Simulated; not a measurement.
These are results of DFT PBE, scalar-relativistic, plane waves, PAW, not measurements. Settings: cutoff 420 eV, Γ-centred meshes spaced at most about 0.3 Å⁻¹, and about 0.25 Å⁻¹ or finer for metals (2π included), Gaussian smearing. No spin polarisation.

Each guess is relaxed in cell and atoms at zero pressure, on a coarse mesh first where it starts far from rest and then on a converged one. The steps can't lower the symmetry of the start, but it can rise. Energies are static (0 K, no zero-point motion).

Two unrelaxed guesses for SrB2:

Guess 1.

```xyz
3
Lattice="0.0000 2.8430 2.8430 2.8430 0.0000 2.8430 2.8430 2.8430 0.0000" Properties=species:S:1:pos:R:3 pbc="T T T"
Sr    4.2644    4.2644    4.2644
B     1.4215    1.4215    1.4215
B     2.8430    2.8430    2.8430
```

Guess 2.

```xyz
6
Lattice="0.0000 3.5992 3.5992 3.5992 0.0000 3.5992 3.5992 3.5992 0.0000" Properties=species:S:1:pos:R:3 pbc="T T T"
Sr    1.7996    1.7996    1.7996
Sr    0.0000    0.0000    0.0000
B     4.4990    4.4990    4.4990
B     4.4990    2.6994    2.6994
B     2.6994    4.4990    2.6994
B     2.6994    2.6994    4.4990
```

Task: Which guess leads to the lower structure, and by how much?

Result: Guess 2 ends lower, by 29 meV/atom. Guess 1: F-43m at 15.3 Å³/atom → F-43m at 16.2 Å³/atom; Guess 2: Fd-3m at 15.5 Å³/atom → Fd-3m (cubic Laves (C15) type) at 13.4 Å³/atom. Counting B atoms around Sr (those within 1.25 times the shortest such distance or 1.15 times the sum of covalent radii; a plus sign parts nearer from farther groups), the end of guess 1 has Sr 4+6 and the end of guess 2 has Sr 12. End of guess 1. Conventional cell: a = 5.798 Å. Sr has 4 B at 2.51 Å and 6 B at 2.90 Å; around B on its first site lie 4 B at 2.51 Å and 6 Sr at 2.90 Å; around B on its second site lie 4 B at 2.51 Å and 4 Sr at 2.51 Å. End of guess 2. Conventional cell: a = 6.853 Å. Sr is surrounded by 12 B at 2.84 Å and 4 Sr at 2.97 Å; B has 6 B at 2.42 Å and 6 Sr at 2.84 Å.

Ends held by symmetry can be saddle points. Neither end is the lowest form computed: that has space group Cmmm (No. 65) and lies 1.24 eV/atom below the better end. Even the lowest of the cells shown lies +1.14 eV/atom against the elements. The k mesh leaves some 4 meV/atom of noise in the energy of each metallic cell. Some types were kept out of the candidates beforehand, so the set may lack a known form.
